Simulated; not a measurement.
Computed with DFT PBE, scalar-relativistic, plane waves, PAW. Settings: cutoff 420 eV, Γ-centred meshes spaced at most about 0.3 Å⁻¹, and about 0.25 Å⁻¹ or finer for metals (2π included), Gaussian smearing. No spin polarisation.

All energies are static (0 K, no zero-point motion).

Compare these two cells of Si₅C₂, each relaxed at this level.

1.

```xyz
7
Lattice="-3.0052 3.0052 2.7370 3.0052 -3.0052 2.7370 3.0052 3.0052 -2.7370" Properties=species:S:1:pos:R:3 pbc="T T T"
Si    1.3071    3.0052    0.0000
Si    1.6981    0.0000    2.7370
Si    0.0000    1.6981    2.7370
Si    3.0052    1.3071    0.0000
Si    0.0000    0.0000    0.0000
C     3.0052    0.0000    1.3685
C     0.0000    3.0052    1.3685
```

2.

```xyz
14
Lattice="-1.6921 1.6921 17.2763 1.6921 -1.6921 17.2763 1.6921 1.6921 -17.2763" Properties=species:S:1:pos:R:3 pbc="T T T"
Si    0.0000    0.0000   29.4521
Si    0.0000    0.0000   10.1533
Si    0.0000    1.6921    8.6382
Si    0.0000    0.0000   24.3994
Si    0.0000    0.0000    5.1006
Si    1.6921    0.0000    1.5151
Si    0.0000    0.0000    0.0000
Si    1.6921    0.0000   15.7612
Si    0.0000    1.6921   13.7387
Si    0.0000    1.6921    3.5376
C     1.6921    0.0000   11.1790
C     1.6921    0.0000    6.0974
C     0.0000    0.0000   19.8171
C     0.0000    0.0000   14.7355
```

Task: Which would you expect to be lower, and how large is the difference?

Result: Cell 2 is lower, by 250 meV/atom. Cell 1 has space group I4/mmm (No. 139), 14.1 Å³/atom and no gap on its mesh; cell 2 has Si and C ordered on diamond sites, space group I4_1/amd (No. 141), 14.1 Å³/atom and no gap. Counting Si atoms around C (those within 1.25 times the shortest such distance or 1.15 times the sum of covalent radii, 1.27 where that leaves under three), cell 1 and cell 2 both have C 4. Cell 1 holds Si–Si units of three or more atoms (shortest 2.40 Å); cell 2 holds Si–Si nets (shortest 2.27 Å). Even the lower one lies +0.26 eV/atom against the reference forms of the elements (uncorrected), so neither is stable at this level. Both come from invented guesses. The lowest form computed isn't among them: it has space group R3m (No. 160), 13.4 Å³/atom and lies 51 meV/atom below the best shown.

Cells relaxed within their symmetry can be saddle points. Some types were kept out of the candidates beforehand, so the set may lack a known form.
